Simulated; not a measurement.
## Cu/C/Cu: current against voltage

Aim: the current through Cu/C/Cu at finite bias, with the potential solved under that bias. Both electrodes are Cu fcc(111); the barrier is C diamond(111) (whole bilayers). In the first transport cell, after relaxation, the nearest pair of electrode and barrier is Cu–C at 2.04 Å, along the normal, at the lower face and Cu–C at 2.04 Å, along the normal, at the upper one. All share a net of side 2.567 Å, which strains the lower electrode by +0.0 % and the barrier by +1.7 %, against typed lattice constants near PBE's. The first steps treat the bulk electrodes alone.

Calculated with an electronic-structure code; PBE DFT, plane waves, PAW files, in the first sound run; inputs show where later runs differ.

**1. Starting point**

It takes space group Fm-3m (No. 225, cubic). The conventional cell has a = 3.630 Å, b = 3.630 Å, c = 3.630 Å, α = 90.00°, β = 90.00°, γ = 90.00°. Cu has 12 Cu at 2.57 Å nearest.

**2. Layer spacing of the electrode**

The electrode is held to the junction's net and relaxed along the normal; its spacing is used for the ideal lead layers.

File input.yaml:

```yaml
crystal:
  lattice:
    - [2.567, 0.0, 0.0]
    - [-1.2835, 2.2230872115, 0.0]
    - [0.0, 0.0, 6.2869974147]
  atoms:
    - { symbol: Cu, position: [0.0, 0.0, 0.0] }
    - { symbol: Cu, position: [0.3333333333, 0.6666666667, 0.3333333333] }
    - { symbol: Cu, position: [0.6666666667, 0.3333333333, 0.6666666667] }
kpoints:
  mp_grid: { grid: [18, 18, 5] }
scf:
  occupations: { method: fermi_dirac, width: 0.1 }
  max_iter: 150
hamiltonian:
  xc: pbe
relax:
  f_tol: 0.01
  max_steps: 40
  cell: { fix: [a, b, angles] }
```

Command:

```bash
dft run input.yaml --threads 4 --pin off --max-ram 16384MiB --backend cpu --events-out ev --progress --plain --runs-dir out
```

Numbers of over 12 decimals in the logs are rounded to 6 here.

The program printed:

```text
Engine: dft, aarch64-unknown-linux-gnu
Pseudopotentials: kind: paw
Pseudopotential: Cu, paw, valence charge 19, recommended cutoff 420 eV (normal), Cu.paw
Functional definition: PBE
  parameter kappa = 0.804
  parameter beta = 0.066725
  exchange = pbe_x(kappa = kappa, mu = beta*pi^2/3)
  correlation = pbe_c(beta = beta)
Crystal: 3 atoms, lattice volume = 35.878 Å³
Basis set: ecut = 420 eV, 723 PW (Γ), exchange–correlation on 36×36×90 points (8 copies of the dense FFT grid, shifted against one another)
Bands: 35, of which v1, the nominal top of the filled ones, is band 29 counted from 1 (28 counted from 0)
Symmetry: 36 space group operations
Space group: R-3m (ITA 166), of the structure as read, at distance tolerance 3.3e-5 Å
k-points: 165 of 1620
Non-local potential: Cu, projectors of the file, l = 0: 3, l = 1: 2, l = 2: 3, l = 3: 1
PAW form: soft (Blöchl's): semilocal exchange-correlation on the pseudo side does not see the compensation charge
PAW one-centre angular grid: Cu, 590 points (default); XC on 64 Gauss nodes
Initial density: superposition of atomic densities (neutral atoms: chi_scale 0, normalization atom), corrected by the library's trained network
Initial wavefunctions: pseudopotential atomic-orbital guess
Functional: x = pbe(κ = 0.804, μ = 0.219515), c = pbe(β = 0.066725)
SCF iter   1: F=—  HF=-19875.537766 eV  |F-HF|=—  |Δ(HF+E_count)|=         —  Δρ=7.40e-4  dr2=5.03e-5  ethr=1.77e-3  ⟨swp⟩=5.1  Hψ=18777  notcnv=0  defer=60
preconditioner: auto → Kerker (q_TF=auto, 2.947 Å⁻¹)  [metal: Δε(μ)=0.026 eV  Ē_g=11.183 eV  σ=0.100 eV  W_gap=0.06  n_scr=10 (ndim 8)  ℏωp=35.6 eV  f_vac=0.000  D(μ)=0.91/eV (n_scr^D=4)]
SCF iter   2: F=—  HF=-19875.538172 eV  |F-HF|=—  |Δ(HF+E_count)|=   4.05e-4  Δρ=4.70e-4  dr2=2.92e-5  ethr=8.82e-8  ⟨swp⟩=3.1  Hψ=15104  notcnv=0  defer=62
SCF iter   3: F=—  HF=-19875.538219 eV  |F-HF|=—  |Δ(HF+E_count)|=   4.76e-5  Δρ=1.78e-4  dr2=3.69e-6  ethr=5.11e-8  ⟨swp⟩=2.0  Hψ=8313  notcnv=0  defer=62
SCF iter   4: F=—  HF=-19875.538221 eV  |F-HF|=—  |Δ(HF+E_count)|=   1.35e-6  Δρ=4.95e-5  dr2=5.03e-7  ethr=6.47e-9  ⟨swp⟩=2.1  Hψ=8509  notcnv=0  defer=62
iter 5 did not close the SCF: its close was put off for the readings that it lacked (scf_convergence_deferred on its scf_iter line)
SCF iter   5: F=-19875.538221 eV  HF=-19875.538221 eV  |F-HF|=8.15e-10  |Δ(HF+E_count)|=   2.88e-7  Δρ=1.40e-5  dr2=4.79e-8  ethr=8.83e-10  ⟨swp⟩=2.0  Hψ=8146  notcnv=0  defer=62
SCF iter   6: F=-19875.538221 eV  HF=-19875.538221 eV  |F-HF|=1.27e-10  |Δ(HF+E_count)|=   1.95e-8  Δρ=3.15e-6  dr2=2.46e-9  ethr=8.40e-11  ⟨swp⟩=2.3  Hψ=17912  notcnv=0
SCF 1 converged in 6 iterations: F = -19875.538221 eV  dr2 = 2.46e-9
  greatest PAW one-centre occupation: 1.000 electrons in one spin orbital (limit 2), on the Cu atom at site 2 (counted from 0), in its partial waves of l = 0
relax step   1: F+E_penalty+E_count = -19875.53822092 eV  Δ(F+E_penalty+E_count) = +0.000e0 eV  max|allowed force component| = 3.010e-27 eV/Å  Δτ_max = 0.0000 Å  P = -0.003 GPa  Ω = 35.878 Å³  fix = [a, b, alpha, beta, gamma]  reactions: a +0.056, b +0.056 GPa  (6 SCF iters, dr2 threshold 1.00e-7 eV, accepted)
Crystal: 3 atoms, lattice volume = 35.870 Å³
Initial density: handed on by an earlier stage of this run
Initial wavefunctions: those handed on with the density
iter 1 solved again at ethr=2.47e-9 eV; its pass at ethr=3.10e-3 eV (dr2=1.41e-6 eV) is discarded
SCF iter   1: F=—  HF=-19875.538223 eV  |F-HF|=—  |Δ(HF+E_count)|=         —  Δρ=8.13e-5  dr2=1.48e-6  ethr=2.47e-9  ⟨swp⟩=2.1  Hψ=23911  notcnv=0
preconditioner: auto → Kerker (q_TF=auto, 2.947 Å⁻¹)  [metal: Δε(μ)=0.027 eV  Ē_g=11.183 eV  σ=0.100 eV  W_gap=0.07  n_scr=10 (ndim 8)  ℏωp=35.6 eV  f_vac=0.000  D(μ)=0.91/eV (n_scr^D=4)]
SCF iter   2: F=—  HF=-19875.538231 eV  |F-HF|=—  |Δ(HF+E_count)|=   8.03e-6  Δρ=1.92e-5  dr2=1.05e-7  ethr=2.47e-9  ⟨swp⟩=2.2  Hψ=7637  notcnv=0
SCF iter   3: F=—  HF=-19875.538231 eV  |F-HF|=—  |Δ(HF+E_count)|=   4.83e-8  Δρ=1.36e-5  dr2=5.30e-8  ethr=1.84e-10  ⟨swp⟩=2.3  Hψ=8716  notcnv=0
iter 4 did not close the SCF: its close was put off for the readings that it lacked (scf_convergence_deferred on its scf_iter line)
SCF iter   4: F=-19875.538231 eV  HF=-19875.538231 eV  |F-HF|=1.77e-9  |Δ(HF+E_count)|=   7.61e-9  Δρ=2.83e-6  dr2=1.16e-9  ethr=9.30e-11  ⟨swp⟩=2.1  Hψ=7445  notcnv=0
iter 5 did not close the SCF: its close was put off for the readings that it lacked (scf_convergence_deferred on its scf_iter line)
SCF iter   5: F=-19875.538231 eV  HF=-19875.538231 eV  |F-HF|=7.28e-12  |Δ(HF+E_count)|=   2.79e-9  Δρ=5.33e-7  dr2=7.20e-11  ethr=2.04e-12  ⟨swp⟩=2.0  Hψ=10513  notcnv=0
SCF iter   6: F=-19875.538231 eV  HF=-19875.538231 eV  |F-HF|=3.64e-12  |Δ(HF+E_count)|=  2.55e-11  Δρ=1.23e-7  dr2=3.95e-12  ethr=1.00e-12  ⟨swp⟩=1.8  Hψ=13320  notcnv=0
SCF 2 converged in 6 iterations: F = -19875.538231 eV  dr2 = 3.95e-12
relax step   2: F+E_penalty+E_count = -19875.53823106 eV  Δ(F+E_penalty+E_count) = -1.014e-5 eV  max|allowed force component| = 1.007e-27 eV/Å  Δτ_max = 0.0000 Å  P = +0.026 GPa  Ω = 35.870 Å³  energy of the carried Pulay correction = +5.671e-6 eV  fix = [a, b, alpha, beta, gamma]  reactions: a +0.074, b +0.074 GPa  (6 SCF iters, dr2 threshold 3.66e-8 eV, accepted)
Crystal: 3 atoms, lattice volume = 35.860 Å³
iter 1 solved again at ethr=4.58e-9 eV; its pass at ethr=3.10e-3 eV (dr2=2.61e-6 eV) is discarded
SCF iter   1: F=—  HF=-19875.538233 eV  |F-HF|=—  |Δ(HF+E_count)|=         —  Δρ=1.10e-4  dr2=2.74e-6  ethr=4.58e-9  ⟨swp⟩=2.1  Hψ=23613  notcnv=0
preconditioner: auto → Kerker (q_TF=auto, 2.947 Å⁻¹)  [metal: Δε(μ)=0.029 eV  Ē_g=11.185 eV  σ=0.100 eV  W_gap=0.07  n_scr=10 (ndim 8)  ℏωp=35.6 eV  f_vac=0.000  D(μ)=0.91/eV (n_scr^D=4)]
SCF iter   2: F=—  HF=-19875.538241 eV  |F-HF|=—  |Δ(HF+E_count)|=   7.87e-6  Δρ=2.53e-5  dr2=1.88e-7  ethr=4.58e-9  ⟨swp⟩=2.2  Hψ=7833  notcnv=0
SCF iter   3: F=—  HF=-19875.538241 eV  |F-HF|=—  |Δ(HF+E_count)|=   8.35e-8  Δρ=1.80e-5  dr2=9.72e-8  ethr=3.30e-10  ⟨swp⟩=2.3  Hψ=8907  notcnv=0
iter 4 did not close the SCF: its close was put off for the readings that it lacked (scf_convergence_deferred on its scf_iter line)
SCF iter   4: F=-19875.538241 eV  HF=-19875.538241 eV  |F-HF|=2.99e-9  |Δ(HF+E_count)|=   1.49e-8  Δρ=3.98e-6  dr2=2.50e-9  ethr=1.70e-10  ⟨swp⟩=2.1  Hψ=7446  notcnv=0
iter 5 did not close the SCF: its close was put off for the readings that it lacked (scf_convergence_deferred on its scf_iter line)
SCF iter   5: F=-19875.538241 eV  HF=-19875.538241 eV  |F-HF|=1.46e-11  |Δ(HF+E_count)|=   4.65e-9  Δρ=8.49e-7  dr2=2.02e-10  ethr=4.39e-12  ⟨swp⟩=2.0  Hψ=10501  notcnv=0
SCF iter   6: F=-19875.538241 eV  HF=-19875.538241 eV  |F-HF|=3.64e-12  |Δ(HF+E_count)|=  4.73e-11  Δρ=2.03e-7  dr2=1.15e-11  ethr=1.00e-12  ⟨swp⟩=2.0  Hψ=15112  notcnv=0
SCF 3 converged in 6 iterations: F = -19875.538241 eV  dr2 = 1.15e-11
relax step   3: F+E_penalty+E_count = -19875.53824110 eV  Δ(F+E_penalty+E_count) = -1.004e-5 eV  max|allowed force component| = 8.975e-29 eV/Å  Δτ_max = 0.0000 Å  P = +0.066 GPa  Ω = 35.860 Å³  energy of the carried Pulay correction = +1.346e-5 eV  fix = [a, b, alpha, beta, gamma]  reactions: a +0.099, b +0.099 GPa  (6 SCF iters, dr2 threshold 1.23e-8 eV, accepted)
Initial wavefunctions: pseudopotential atomic-orbital guess (no wavefunctions were taken with the density)
iter 1 solved again at ethr=6.52e-10 eV; its pass at ethr=3.10e-3 eV (dr2=3.71e-7 eV) is discarded
SCF iter   1: F=—  HF=-19875.538219 eV  |F-HF|=—  |Δ(HF+E_count)|=         —  Δρ=1.58e-6  dr2=1.31e-10  ethr=6.52e-10  ⟨swp⟩=4.2  Hψ=39779  notcnv=0
preconditioner: auto → Kerker (q_TF=auto, 2.947 Å⁻¹)  [metal: Δε(μ)=0.028 eV  Ē_g=11.186 eV  σ=0.100 eV  W_gap=0.07  n_scr=10 (ndim 8)  ℏωp=35.6 eV  f_vac=0.000  D(μ)=0.91/eV (n_scr^D=4)]
SCF iter   2: F=—  HF=-19875.538227 eV  |F-HF|=—  |Δ(HF+E_count)|=   8.22e-6  Δρ=1.49e-6  dr2=4.68e-10  ethr=1.00e-12  ⟨swp⟩=2.1  Hψ=10686  notcnv=0
SCF iter   3: F=—  HF=-19875.538227 eV  |F-HF|=—  |Δ(HF+E_count)|=  1.09e-11  Δρ=5.49e-7  dr2=6.18e-11  ethr=1.00e-12  ⟨swp⟩=1.0  Hψ=5775  notcnv=0
iter 4 did not close the SCF: its close was put off for the readings that it lacked (scf_convergence_deferred on its scf_iter line)
SCF iter   4: F=-19875.538227 eV  HF=-19875.538227 eV  |F-HF|=7.28e-12  |Δ(HF+E_count)|=  1.82e-11  Δρ=1.61e-7  dr2=5.41e-12  ethr=1.00e-12  ⟨swp⟩=1.0  Hψ=5775  notcnv=0
iter 5 did not close the SCF: its close was put off for the readings that it lacked (scf_convergence_deferred on its scf_iter line)
SCF iter   5: F=-19875.538227 eV  HF=-19875.538227 eV  |F-HF|=3.64e-12  |Δ(HF+E_count)|=    0.00e0  Δρ=4.92e-8  dr2=5.90e-13  ethr=1.00e-12  ⟨swp⟩=1.0  Hψ=5775  notcnv=0
iter 6 did not close the SCF: its close was put off for the readings that it lacked (scf_convergence_deferred on its scf_iter line)
SCF iter   6: F=-19875.538227 eV  HF=-19875.538227 eV  |F-HF|=7.28e-12  |Δ(HF+E_count)|=  3.64e-12  Δρ=1.15e-8  dr2=3.75e-14  ethr=1.00e-12  ⟨swp⟩=1.0  Hψ=5775  notcnv=0
iter 7 did not close the SCF: its close was put off for the readings that it lacked (scf_convergence_deferred on its scf_iter line)
SCF iter   7: F=-19875.538227 eV  HF=-19875.538227 eV  |F-HF|=3.64e-12  |Δ(HF+E_count)|=  3.64e-12  Δρ=1.42e-9  dr2=4.97e-16  ethr=1.00e-12  ⟨swp⟩=1.0  Hψ=5775  notcnv=0
SCF iter   8: F=-19875.538227 eV  HF=-19875.538227 eV  |F-HF|=3.64e-12  |Δ(HF+E_count)|=  3.64e-12  Δρ=4.09e-10  dr2=2.20e-17  ethr=1.00e-12  ⟨swp⟩=2.1  Hψ=15113  notcnv=0
SCF 4 converged in 8 iterations: F = -19875.538227 eV  dr2 = 2.20e-17
relax step   4: F+E_penalty+E_count = -19875.53822726 eV  Δ(F+E_penalty+E_count) = +1.384e-5 eV  max|allowed force component| = 4.926e-29 eV/Å  Δτ_max = 0.0000 Å  P = +0.067 GPa  Ω = 35.860 Å³  fix = [a, b, alpha, beta, gamma]  reactions: a +0.100, b +0.100 GPa  stress off target by 1.08e-3 GPa on what of the cell is left free  SCF on the basis re-selected at this cell (its energy is not comparable with the rows above)  (8 SCF iters)
basis re-selected at this cell: Δ(F+E_penalty+E_count) = +1.384e-5 eV, ΔP = +0.001 GPa vs the last step (what re-selecting the basis moved, of the pressure what is left beyond the Pulay correction that the steps carried, after the strain that the cell walked since its last selection, with what the two solves' SCF thresholds leave and, on support functions, any second-order correction that the steps lacked; it is no m [...]
SCF converged after 8 iterations
Free energy (F): -19875.538227 eV
Harris-Foulkes:  -19875.538227 eV  (|F-HF|=3.64e-12)
Internal energy: -19875.508208 eV  (E = F + TS)
E sigma→0 (E₀):  -19875.523218 eV
Entropy (-TS):   -0.030019 eV (-10.006 meV/atom)
Fermi energy:    16.528495 eV
--- Per-component energies (eV) ---
  E_band       = -1090.869654
  E_kinetic    = 899.393562
  E_local      = -12217.355679  (includes V_loc(G=0)·N_el)
  E_nonlocal   = 1169.646173
  E_hartree    = 5379.884713
  E_xc         = -268.458861
  E_vxc        = -346.425681  (∫ρ·V_xc dr)
  E_paw        = -4988.833286  (= ΣΔE_a)
  E_vpaw       = -1355.898184  (= ΣTr[D̂ρ^β])
  E_aug_tail   = 0.000731  (compensation charges beyond the density's cutoff)
  E_ewald      = -9849.785562
  E_smearing   = -0.030019  (= −TS)
  E_closure    = -0.000000  (closes the sum)
  Σ components = -19875.538227   (vs F -19875.538227, Δ=0.00e0)
--- Forces (eV/Å), atoms counted from 1 ---
  atom   1  Cu     0.00000000    -0.00000000     0.00000000
  atom   2  Cu     0.00000000    -0.00000000     0.00000000
  atom   3  Cu    -0.00000000    -0.00000000     0.00000000
  max |Σ_I F_I| component: 5.60e-29 eV/Å
--- Stress (GPa, compression-positive) ---
        0.099756       0.000000       0.000000
       -0.000000       0.099756      -0.000000
        0.000000      -0.000000       0.001082
  P = ⅓ Tr σ = 0.0669 GPa (0.669 kbar)
--- Relaxed structure (3 steps of the walk, 3 accepted, 1 SCFs on fresh bases) ---
  F+E_penalty+E_count = -19875.53822726 eV   max|allowed force component| = 4.926e-29 eV/Å   (the final SCF, on the basis selected at the relaxed cell)
  cell:  # Å, volume = 35.8600 Å³
    - [2.567000, 0, 0]
    - [-1.283500, 2.223087, 0]
    - [0, 0, 6.283883]
  atoms:
    - { symbol: Cu, position: [0, 0, 0] }
    - { symbol: Cu, position: [0.333333, 0.666667, 0.333333] }
    - { symbol: Cu, position: [0.666667, 0.333333, 0.666667] }
```

Wall time 7.8 s (4 threads of Arm Neoverse V2, shared host); peak memory 0.45 GiB.

Little changed from the start: no atom moved by 0.005 Å and no cell edge by 0.1 %.

Numbers from this step:

```yaml
free_energy: -19875.5382 eV
fermi_energy: 16.53 eV
pressure: 0.06686 GPa
```

(Continued in part 2 of 5.)

[Logs are printed without paths, hosts, clocks, repeated set-up lines and the standing remarks that a program may print on its own settings, such as how far it seeks lower states.]

[Hosts, paths, dates, database ids (printed as entryN), source tags and the programs' standing remarks are cut or masked in the printed files.]
